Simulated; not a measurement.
An input:

```yaml
crystal:
  lattice:
    - [2.9390756844, 0.0, 0.0]
    - [-1.4695378422, 2.5453142064, 0.0]
    - [0.0, 0.0, 4.6559893251]
  atoms:
    - { symbol: Ti, position: [0.3333333333, 0.6666666667, 0.25] }
    - { symbol: Ti, position: [0.6666666667, 0.3333333333, 0.75] }
hamiltonian:
  xc: pbe
  pseudopotentials:
    kind: paw
    paw:
      Ti: "pseudopotentials/Ti.paw"
basis:
  ecutwfc: 420
  fft_grid_basis: typed
kpoints:
  mp_grid: { grid: [12, 12, 7], shift: [0, 0, 0] }
magnetization:
  spin_polarized: false
scf:
  occupations: { method: cold, width: 0.1 }
  lower_state_search: "off"
output:
  stress: true
```

Terminal output

```
Engine: dft, x86_64-unknown-linux-gnu
Pseudopotentials: kind: paw
Pseudopotential: Ti, paw, valence charge 12, recommended cutoff 420 eV (normal) 
Functional definition: PBE
  parameter kappa = 0.804
  parameter beta = 0.06672455060314922
  exchange = pbe_x(kappa = kappa, mu = beta*pi^2/3)
  correlation = pbe_c(beta = beta)
Crystal: 2 atoms, lattice volume = 34.831 Å³
Basis set: ecut = 420 eV, 687 PW (Γ)
Bands: 16, of which v1, the nominal top of the filled ones, is band 12 counted from 1 (11 counted from 0)
Symmetry: 24 space group operations
Space group: P63/mmc (ITA 194), of the structure as read, at distance tolerance 3.3e-5 Å
k-points: 76 of 1008
Non-local potential: Ti, projectors of the file, l = 0: 3, l = 1: 2, l = 2: 3, l = 3: 1
PAW form: soft (Blöchl's): semilocal exchange-correlation on the pseudo side does not see the compensation charge
PAW one-centre angular grid: Ti, 590 points (default); XC on 64 Gauss nodes
Initial density: superposition of atomic densities (neutral atoms: chi_scale 0, normalization atom), corrected by the library's trained network
Initial wavefunctions: pseudopotential atomic-orbital guess
Functional: x = pbe(κ = 0.804, μ = 0.2195149727645171), c = pbe(β = 0.06672455060314922)
SCF iter   1: F=—  HF=-4999.334466 eV  |F-HF|=—  |Δ(HF+E_count)|=         —  Δρ=4.94e-3  dr2=4.20e-3  ethr=1.77e-3  ⟨swp⟩=3.6  Hψ=4895  notcnv=0
SCF iter   2: F=—  HF=-4999.333566 eV  |F-HF|=—  |Δ(HF+E_count)|=   9.00e-4  S|Δr|=    0.00e0  Δρ=2.51e-3  dr2=1.16e-3  ethr=1.75e-5  ⟨swp⟩=1.0  Hψ=1824  notcnv=0
SCF iter   3: F=—  HF=-4999.333709 eV  |F-HF|=—  |Δ(HF+E_count)|=   1.43e-4  S|Δr|=    0.00e0  Δρ=3.00e-4  dr2=1.31e-5  ethr=4.84e-6  ⟨swp⟩=2.4  Hψ=1696  notcnv=0
SCF iter   4: F=—  HF=-4999.333717 eV  |F-HF|=—  |Δ(HF+E_count)|=   7.63e-6  S|Δr|=    0.00e0  Δρ=6.53e-5  dr2=1.22e-6  ethr=5.44e-8  ⟨swp⟩=2.5  Hψ=2069  notcnv=0
SCF iter   5: F=-4999.333716 eV  HF=-4999.333716 eV  |F-HF|=7.49e-9  |Δ(HF+E_count)|=   3.79e-7  S|Δr|=    0.00e0  Δρ=1.09e-5  dr2=3.03e-8  ethr=4.17e-10  ⟨swp⟩=3.0  Hψ=4584  notcnv=0
SCF 1 converged in 5 iterations: F = -4999.333716 eV  dr2 = 3.03e-8
SCF converged after 5 iterations
Stability not checked: this state was not tested for a lower state beside it, because cold or Methfessel-Paxton smearing, or corrected tetrahedra, fill the levels in a way that the test cannot read (fill_not_monotonic; see scf.lower_state_search)
Free energy (F): -4999.333716 eV
Harris-Foulkes:  -4999.333716 eV  (|F-HF|=7.49e-9)
Internal energy: -4999.331784 eV  (E = F + TS)
E sigma→0 (E₀):  -4999.333072 eV
Entropy (-TS):   -0.001932 eV (-0.966 meV/atom)
Fermi energy:    13.353385 eV
--- Per-component energies (eV) ---
  E_band       = -316.086072
  E_kinetic    = 544.546878
  E_local      = -1628.432860  (includes V_loc(G=0)·N_el)
  E_nonlocal   = 16.020458
  E_hartree    = 668.609685
  E_xc         = -194.899828
  E_vxc        = -243.825097  (∫ρ·V_xc dr)
  E_paw        = -2095.070672  (= ΣΔE_a)
  E_vpaw       = -341.606632  (= ΣTr[D̂ρ^β])
  E_aug_tail   = 0.000232  (compensation charges beyond the density's cutoff)
  E_ewald      = -2310.105678
  E_smearing   = -0.001932  (= −TS)
  E_closure    = 0.000000  (closes the sum)
  Σ components = -4999.333716   (vs F -4999.333716, Δ=0.00e0)
--- Stress (GPa, compression-positive) ---
       -0.070000       0.000000       0.000000
        0.000000      -0.070000       0.000000
        0.000000       0.000000      -0.209761
  P = ⅓ Tr σ = -0.1166 GPa (-1.166 kbar)
```

Launched by

```sh
dft run input.yaml --threads 1 --pin off --max-ram 3584MiB --backend cpu --events-out ev --progress --plain --runs-dir out
```

On 1 thread of Intel(R) Xeon(R) Platinum 8259CL CPU @ 2.50GHz (Skylake/Cascade Lake) (shared host) this took about 2.9 s of wall time and 2.9 s of CPU time.
